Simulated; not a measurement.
Antifluorite Cu2S, relaxed with r2SCAN in a PAW code: space group Fm-3m (No. 225), cubic; a = 5.529 Å in the conventional setting, 14.09 Å³ an atom. S is surrounded by 8 Cu at 2.39 Å; Cu is surrounded by 4 S at 2.39 Å. The cell was then strained (x, y and z are the cube axes), with the atoms relaxed again; stress is positive in compression. Note: simulated data, non-magnetic, for a generated structure that need not be the stable one.

- Uniaxial +2.09 % along z, other directions held: r2SCAN's stress changes by -2.42 GPa along the strain and -1.96 GPa across it.
- Isotropic +1.65 % on every length: the pressure changes by -4.69 GPa, and the HSE06 gap (Γ) goes from 0.345 to 0.259 eV.
- Epitaxial strain of +1.0 % in the (001) plane: the free normal strain is -1.57 % and the in-plane stress changes by -0.64 GPa.

(1) Estimate C₁₁, C₁₂ and the bulk modulus from the uniaxial step.

(2) What bulk modulus does the isotropic step give?

(3) Give the volume deformation potential of that gap and its pressure coefficient.

(4) What do the film's normal strain and stress say about the elastic constants?

(5) How much elastic energy does the film store, with 14.09 Å³ an atom?

Results:

(1) With compression positive, C₁₁ ≈ −Δσ∥/ε = (+2.42)/(+0.0209) = 116 GPa and C₁₂ ≈ (+1.96)/(+0.0209) = 94 GPa; B = (C₁₁ + 2C₁₂)/3 = 101 GPa. A one-sided step carries third-order terms: it reads low by some per cent.

(2) Δ ln V = 3 ln(1.0165) = +0.0491, so B ≈ −ΔP/Δ ln V = 96 GPa, against 101 GPa from C₁₁ and C₁₂; one-sided steps of finite size carry third-order terms.

(3) a_V = ΔE_g/Δ ln V = (-0.086)/(+0.0491) = -1.75 eV; dE_g/dP = −a_V/B = +18 meV/GPa, with HSE06's gap and r2SCAN's modulus.

(4) ε⊥/ε∥ = (-0.0157)/(+0.0100) = -1.57, which linear elasticity sets to −2C₁₂/C₁₁ = -1.62 from the uniaxial step. The biaxial modulus is M = −Δσ/ε∥ = 64 GPa (C₁₁ + C₁₂ − 2C₁₂²/C₁₁ = 58 GPa).

(5) u = M ε∥² = −Δσ ε∥ = +0.64 × (+0.0100) = 0.0064 GPa, and 1 GPa Å³ is 6.2415 meV: 0.56 meV an atom. The total energies of the two runs differ by 0.56 meV an atom.

The meshes of the hybrids are coarse, so their gaps aren't converged to the digits shown.

Wall-clock times with 3 atoms in the input: r2SCAN single point (4 runs), 2.3 to 10 s each; HSE06 single point (2 runs), 60 s to 2.4 min each. They ran on 2 to 4 threads (processor not recorded). The times give a sense of scale, and aren't a controlled comparison. The program was a development build.
